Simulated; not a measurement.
Relaxed sheet of Y2NF2 (a trial structure of the M2XT2 fcc type), cell area A = 10.259 Å²:

```
Y N F
1.0
     3.44173    0.00000    0.00000
    -1.72087    2.98063    0.00000
     0.00000    0.00000   34.00000
Y N F
2 1 2
Direct
  0.33333 0.66667 0.53913
  0.66667 0.33333 0.46087
  0.00000 0.00000 0.50000
  0.66667 0.33333 0.57606
  0.33333 0.66667 0.42394
```

These are results of an electronic-structure code, DFT PBE+D3(BJ), scalar-relativistic, plane waves, PAW, not measurements. Settings: cutoff 420 eV, Γ-centred mesh 12×12×1 on the computed 5-atom cell, Gaussian smearing of 0.10 eV; no spin polarisation. No periodic images along c.

Under biaxial strain, atoms relaxed, stress positive in compression; ΔE is the free energy at this smearing, of which the stress is the derivative:

```csv
strain (%),σxx (N/m),σyy (N/m),ΔE (meV/cell),thickness (Å)
-2,3.927,3.927,48.39,5.262
+2,-3.419,-3.419,45.46,5.087
```

Task: Which in-plane elastic constants follow from the stresses?

Result: With εxx = εyy = ε the tension along x is (C11 + C12)ε. The central difference gives C11 + C12 = (3.927 − (-3.419))/0.04 = 183.7 N/m and C22 + C12 = 183.7 N/m. The layer modulus for a change of area, (C11 + C22 + 2C12)/4, is 91.8 N/m.

Task: Do the energies agree?

Result: The second difference [ΔE(−ε) + ΔE(+ε)]/(A·ε²) = (48.39 + 45.46) meV/(10.259 Å² × 0.0004) × 16.02 N/m per eV/Å² = 366.4 N/m should equal C11 + C22 + 2C12 = 367.3 N/m; they differ by 0.3 %, so the two routes agree. The stress in compression and in tension differ in size because of the third-order constants.

Task: The unstrained thickness between the outer atoms is 5.172 Å. How does it respond?

Result: d ln t/dε = (5.087 − 5.262)/(5.172 × 0.04) = -0.85: the sheet thins as it is stretched, as its bonds turn towards the plane.

Spin polarisation was left out, and a magnetic state may lie lower.

The sheet resists a uniform change of area with a layer modulus of 91.8 N/m, and the larger stress in compression reflects short-range repulsion, which rises more steeply on shortening a bond than attraction does on stretching it. Turning of the bonds explains only part of the response. With rigid Y-N and Y-F bonds, the given geometry would make the sheet thin far more strongly than the computed -0.85, so the bonds must also lengthen under tension, and this stretching probably supplies much of the stiffness. The bonding is largely ionic, between Y and the electronegative N and F. Formal charges leave one electron per cell beyond those needed to fill the anion shells; it should occupy mainly Y 4d states, whose weaker metal-metal bonding probably adds less to the stiffness. The agreement between stresses and energies confirms internal consistency, not the accuracy of the functional. Equal biaxial strain gives only the sum of C11 and C12, so Young's modulus, the in-plane Poisson ratio and resistance to shear remain undetermined.

Wall times with 5 atoms in the input, where recorded: PBE+D3(BJ) relaxation (5 runs), 84 s to 2 min each; PBE+D3(BJ) cell relaxation, 1.9 min. They ran on one thread (processor not recorded). The times give a sense of scale, and aren't a controlled comparison. The program was a development build.
